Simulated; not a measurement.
# Ca started on a Si site in β-Si3N4, 42 atoms, charge −2 (first site at 0.232, 0.406, 0.417 in fractions of the cell)

All numbers come from an electronic-structure code (PAW, plane waves, no spin–orbit coupling) at the single k point (¼, ¼, ¼) without its symmetry partners. The atoms were relaxed with PBEsol in a fixed cell; other functionals are single points on those atoms unless said otherwise. The valence top and gap of the host come from its small cell on a dense mesh, with the band extrema sought between the mesh points, lined up by the mean potential, PBEsol gap 4.19 eV, HSE06 gap 5.76 eV, r²SCAN gap 4.98 eV. The charge correction uses an assumed dielectric constant of 8.

Relaxed structure:

```
Si Ca N
1.0
     7.62472    0.00000    0.00000
    -3.81236    6.60320    0.00000
     0.00000    0.00000    8.73130
Si Ca N
17 1 24
Direct
  0.16882 0.75779 0.08475
  0.17162 0.78866 0.41700
  0.16889 0.75816 0.74888
  0.22779 0.39695 0.07734
  0.22763 0.39742 0.75604
  0.58779 0.82181 0.08238
  0.59717 0.84127 0.41711
  0.58782 0.82202 0.75158
  0.82759 0.23150 0.25128
  0.82759 0.23177 0.58257
  0.82167 0.23146 0.91695
  0.75794 0.58843 0.24924
  0.75789 0.58856 0.58425
  0.76390 0.59064 0.91677
  0.41170 0.17260 0.24140
  0.41106 0.17301 0.59170
  0.39898 0.16564 0.91664
  0.26535 0.41821 0.41591
  0.32770 0.65732 0.08168
  0.34867 0.72754 0.41827
  0.32778 0.65781 0.75327
  0.67070 0.33233 0.24673
  0.67022 0.33238 0.58669
  0.65980 0.33014 0.91683
  0.33741 0.01531 0.08028
  0.31464 0.05358 0.41648
  0.33744 0.01572 0.75283
  0.96772 0.30292 0.08187
  0.94649 0.28119 0.41696
  0.96751 0.30371 0.75208
  0.70033 0.67217 0.08079
  0.68535 0.66440 0.41676
  0.69973 0.67175 0.75286
  0.67625 0.97015 0.24322
  0.67697 0.97038 0.59080
  0.66708 0.96774 0.91697
  0.02234 0.70574 0.25028
  0.02214 0.70603 0.58343
  0.02491 0.69354 0.91680
  0.33536 0.33399 0.20859
  0.33313 0.33337 0.62380
  0.27799 0.30593 0.91650
```

Chemical potentials μ are those of reference phases of the elements at zero temperature by the same functional (the usual solids, diamond for C, grey Sn, and the molecules H2, N2, O2, F2, Cl2, Br2 and S8).

| functional | E(defect) − E(host) − Σ nμ + q·E_VBM (eV) | monopole (eV) | alignment (eV) | formation energy at E_F = VBM (eV) | moment (μB) | wall time, shared host |
| --- | --- | --- | --- | --- | --- | --- |
| PBEsol | 6.94 | 1.33 | -0.11 | 8.16 | 0 (no spin) | 15 s on 7 threads of Neoverse-V2 (relaxation) |

Q: Estimate the formation energy and moment that HSE06 gives on these atoms.

A: 10.14 eV at E_F = VBM (8.91 eV before the monopole term 1.33 eV and the alignment -0.10 eV), moment 0 (no spin). r²SCAN gives 8.70 eV.

HSE06 one-electron levels near the gap (the ten most localised at most), from the host's valence top, not corrected for the charge's images:

```
level (eV)  spin  filling  atoms sharing it  element of the atom with most weight
     -0.29  both     2.00              10.4                                     N
     -0.01  both     2.00               5.5                                     N
      0.08  both     2.00               9.8                                     N
```

r²SCAN one-electron levels near the gap (the ten most localised at most), from the host's valence top, not corrected for the charge's images:

```tsv
level (eV)	spin	filling	atoms sharing it	element of the atom with most weight
-0.29	both	2.00	11.6	N
-0.23	both	2.00	10.0	N
0.02	both	2.00	5.9	N
0.12	both	2.00	9.2	N
```

All elements are taken at their own reference at once; growth conditions shift these energies, within the limits that competing phases set.

One k point and a cell of this size can leave errors of several tenths of an eV in such numbers.
